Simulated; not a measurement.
The calculation used an electronic-structure code, DFT PBE, scalar-relativistic, plane waves, PAW. Settings: cutoff 420 eV, Γ-centred meshes spaced at most about 0.3 Å⁻¹, and about 0.25 Å⁻¹ or finer for metals (2π included), Gaussian smearing. No spin polarisation in the final relaxations.

Each of these unrelaxed guesses is relaxed in cell and atoms within its symmetry. A guess keeps its type if space group and coordination stay and the shape of the cell changes little (axis ratios within about 15 %, angles within 6°); the volume may change.

1. Al3Ga2N5

```
CELL_PARAMETERS angstrom
-1.68528 1.68528 11.91673
1.68528 -1.68528 11.91673
1.68528 1.68528 -11.91673
ATOMIC_POSITIONS crystal
Al 0.70000 0.70000 0.00000
Al 0.30000 0.30000 0.00000
Al 0.50000 0.50000 0.00000
Ga 0.90000 0.90000 0.00000
Ga 0.10000 0.10000 0.00000
N 0.60000 0.60000 0.00000
N 0.20000 0.20000 0.00000
N 0.80000 0.80000 0.00000
N 0.40000 0.40000 0.00000
N 0.00000 0.00000 0.00000
```

2. Mg3SeO

```
CELL_PARAMETERS angstrom
3.06060 1.76704 2.49416
-3.06060 1.76704 2.49416
0.00000 -3.53408 2.49416
ATOMIC_POSITIONS crystal
Mg 0.50000 0.98914 0.01086
Mg 0.98914 0.01086 0.50000
Mg 0.01086 0.50000 0.98914
Se 0.00000 0.00000 0.00000
O 0.50000 0.50000 0.50000
```

Q: Which keep their type?

A: Guess 1 keeps its type.

```json
{"guess": "1", "kept": "yes", "start group": "I4/mmm", "end group": "I4/mmm", "V start (Å³/atom)": "13.5", "V end": "9.0", "b/a and c/a, end over start": "1.00, 1.00", "nearest neighbours start": "Al 6, Ga 6, N 6", "nearest neighbours end": "Al 6, Ga 6, N 6"}
{"guess": "2", "kept": "no", "start group": "R32", "end group": "R32", "V start (Å³/atom)": "16.2", "V end": "23.5", "b/a and c/a, end over start": "1.00, 1.81", "nearest neighbours start": "Mg 2, O 12, Se 6", "nearest neighbours end": "Mg 1, O 3, Se 6"}
```

Neighbours count within 15 % of an atom's shortest distance; end groups are read at 0.02 Å (0.05 Å in metals).

Cells relaxed within their symmetry can be saddle points.

Of two of the runs behind this (PBE cell relaxation; inputs of 5 to 10 atoms), the shorter took 70 s of wall time and the longer 6.6 min, on 1 to 4 threads of Intel Xeon at 2.5 GHz (Skylake/Cascade Lake). Launch command of the longer: `dft run input.yaml --threads 1 --pin off --max-ram 2560MiB --backend cpu --events-out ev --progress --plain --runs-dir out`. The hosts were shared with other jobs. The program was a development build.
